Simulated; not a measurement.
**La$_{3}$GeN: input and output**

Input file of the program:

```yaml
crystal:
  lattice:
    - [5.102312, 0.041137, 0.052501]
    - [0.041137, 5.131123, -0.014063]
    - [0.052501, -0.014063, 5.179314]
  atoms:
    - { symbol: "N", position: [0.997411, 0.978869, 0.99974] }
    - { symbol: Ge, position: [0.499845, 0.502932, 0.497716] }
    - { symbol: La, position: [0.017687, 0.516859, 0.501605] }
    - { symbol: La, position: [0.492808, 0.009117, 0.500203] }
    - { symbol: La, position: [0.524114, 0.517192, 0.989191] }
kpoints:
  mp_grid: { grid: [4, 4, 4], shift: [0.0, 0.0, 0.0] }
magnetization:
  spin_polarized: false
scf:
  occupations: { method: fermi_dirac }
  lower_state_search: "off"
  max_iter: 200
hamiltonian:
  pseudopotentials: { kind: paw }
  xc: pbe
basis:
  ecutwfc: 420
  fft_grid_basis: typed
output:
  forces: true
  stress: true
  eigenvalues: true
  bader: true
  populations: true
  elf: true
  write_potential: true
  volumetric_format: npy
  dos:
    e_range: [-12, 8]
    de: 0.05
    projected: { site_lists: { Ge: [Ge], La: [La], "N": ["N"] } }
checkpoint:
  read: saved_state
```

The saved state is an earlier solution for the same cell, perhaps on another mesh. 

Output (shortened):

```
La: projections on atomic orbitals take those of the free atom [Kr 4d10] 4f0 5s2 5p6 5d1 6s2, of charge +0.00 (hamiltonian.pseudopotentials.projection_atoms); the dataset's partial waves leave at most 1.9e-5 of an orbital's norm unspanned inside its sphere
Pseudopotentials: kind: paw
Pseudopotential: N, paw, valence charge 5, recommended cutoff 420 eV (normal), N.paw
Pseudopotential: Ge, paw, valence charge 14, recommended cutoff 420 eV (normal), Ge.paw
Pseudopotential: La, paw, valence charge 11, recommended cutoff 420 eV (normal), La.paw
Functional definition: PBE
  exchange = pbe_x(kappa = kappa, mu = beta*pi^2/3)
  correlation = pbe_c(beta = beta)
Crystal: 5 atoms, lattice volume = 135.574 Å³
Basis set: ecut = 420 eV, 2643 PW (Γ), exchange–correlation on 72×72×72 points (8 copies of the dense FFT grid, shifted against one another)
Bands: 32, of which v1, the nominal top of the filled ones, is band 26 counted from 1 (25 counted from 0)
Symmetry: 1 space group operations
Space group: P1 (ITA 1), of the structure as read, at distance tolerance 5.1e-5 Å
k-points: 36 of 64 (time reversal used)
Initial density: read from a saved state, or passed on in memory by an earlier SCF of this step, an earlier step, the calling program or the single point that the run made first
Functional: x = pbe(κ = 0.804, μ = 0.2195), c = pbe(β = 0.0667)
Free energy (F): -23423.5666 eV
Harris-Foulkes:  -23423.5666 eV  (|F-HF|=9.30e-9)
Internal energy: -23423.4303 eV  (E = F + TS)
E sigma→0 (E₀):  -23423.4984 eV
Entropy (-TS):   -0.1363 eV (-27.265 meV/atom)
Fermi energy:    10.8390 eV
--- Stress (GPa, compression-positive) ---
       18.4973      -0.0277       0.3393
       -0.0277      17.1023      -0.0200
        0.3393      -0.0200      14.7651
  P = ⅓ Tr σ = 16.7882 GPa (167.882 kbar)
--- Bader charges: 5 sites ---
  site symbol  charge [e]  shift [e]
     0      N     -1.5194     0.0000
     1     Ge     -1.3227     0.0015
     2     La      0.9229     0.0003
     3     La      0.9432     0.0006
     4     La      0.9760     0.0006
```

Absolute energies hang on the potentials; compare differences alone.

Origin: a cell with some sites substituted, so it need not be a known compound. Caveats: many states at the Fermi level without spin polarisation, so a magnetic state may lie lower; the k mesh is coarse if the cell is a metal; atoms or cell far from equilibrium; f levels without a U or exact exchange are poorly placed.

Time and hardware: the run behind this (5 atoms in its input) took 58 s (wall time) on 2 threads (processor not recorded). The program was a development build.
